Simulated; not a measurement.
# Th2SbN2 (La2O2Te type): other levels of theory at one geometry

One table from this session's results is given with a row withheld; the runs are named, their logs left out.

Computed with an electronic-structure code (DFT at several levels, plane waves, PAW, unless a step's input says otherwise).

1 further run of the same task is left out (it didn't finish).

**The system as given**

It takes space group I4/mmm (No. 139, tetragonal). Conventional cell: a = 4.057 Å, b = 4.057 Å, c = 13.884 Å, α = 90.00°, β = 90.00°, γ = 90.00°. Th (site symmetry 4mm) has 4 N at 2.34 Å as nearest neighbours. N (site symmetry -4m2) is surrounded by 4 Th at 2.34 Å. Sb (site symmetry 4/mmm) is surrounded by 8 Th at 3.68 Å and 8 N at 4.02 Å and 4 Sb at 4.06 Å.

Coordinates:

```
CELL_PARAMETERS angstrom
-2.02834 2.02834 6.94209
2.02834 -2.02834 6.94209
2.02834 2.02834 -6.94209
ATOMIC_POSITIONS crystal
Th 0.33340 0.33340 0.00000
Th 0.66660 0.66660 0.00000
N 0.75000 0.25000 0.50000
N 0.25000 0.75000 0.50000
Sb 0.00000 0.00000 0.00000
```

An earlier run at PBE left this cell at 22.849 Å³/atom and 0.00 GPa (10×10×10 mesh), metallic.

Levels to run: PBE+SOC; r²SCAN; PBEsol; LDA. Hardware: 4 threads of Arm Neoverse V2, shared host.

The first run:

The input, input.yaml:

```yaml
crystal:
  lattice:
    - [-2.0283441497, 2.0283441497, 6.9420907764]
    - [2.0283441497, -2.0283441497, 6.9420907764]
    - [2.0283441497, 2.0283441497, -6.9420907764]
  atoms:
    - { symbol: Th, position: [0.333398314, 0.333398314, 0.0] }
    - { symbol: Th, position: [0.666601686, 0.666601686, 0.0] }
    - { symbol: "N", position: [0.75, 0.25, 0.5] }
    - { symbol: "N", position: [0.25, 0.75, 0.5] }
    - { symbol: Sb, position: [0.0, 0.0, 0.0] }
basis:
  ecutwfc: 420
  ecutrho_ratio: 4
kpoints:
  mp_grid: { grid: [10, 10, 10] }
hamiltonian:
  xc: pbe
scf:
  occupations: { method: gaussian, width: 0.05 }
output:
  forces: true
  stress: true
  eigenvalues: true
  populations: true
  hubbard: { sites: [{ species: Th, l: f }] }
  dos: { projected: true, de: 0.02 }
  write_density: true
  write_potential: true
  elf: true
  volumetric_format: npy
magnetization:
  noncollinear: true
  spin_orbit: true
```

Command:

```sh
dft run input.yaml --threads 4 --pin off --max-ram 8192MiB --backend cpu --events-out ev --progress --plain --runs-dir out
```

Among the steps run: PBE+SOC; r²SCAN; PBEsol; LDA.

One table of the session follows, with a row left open; its other results are not shown here.

| level | pressure (GPa) |
| --- | --- |
| PBE | 0.0 |
| LDA | -5.5 |
| PBEsol | -3.6 |
| PBE+SOC | -0.4 |
| r²SCAN | ? |

**Question.** Estimate the row for r²SCAN.

As computed: pressure (GPa): -0.3. In the column «pressure (GPa)» it lies between PBE+SOC (-0.4) and PBE (0.0).

The pressure runs from -5.5 GPa (LDA) to 0.0 GPa (PBE); a negative pressure means that level wants a smaller cell, a positive one a larger cell. Total energies of different levels have different zeros and can't be compared.

Wall times with 5 atoms in the input: LDA single point, 6.9 s; PBEsol single point, 7.1 s; r2SCAN single point, 18 s; PBE single point, 37 s; PBE single point with spin-orbit coupling, 70 s. They ran on 4 threads of Arm Neoverse V2. This isn't a like-for-like benchmark. The machines were shared, so the times are rough. The program was a development build.
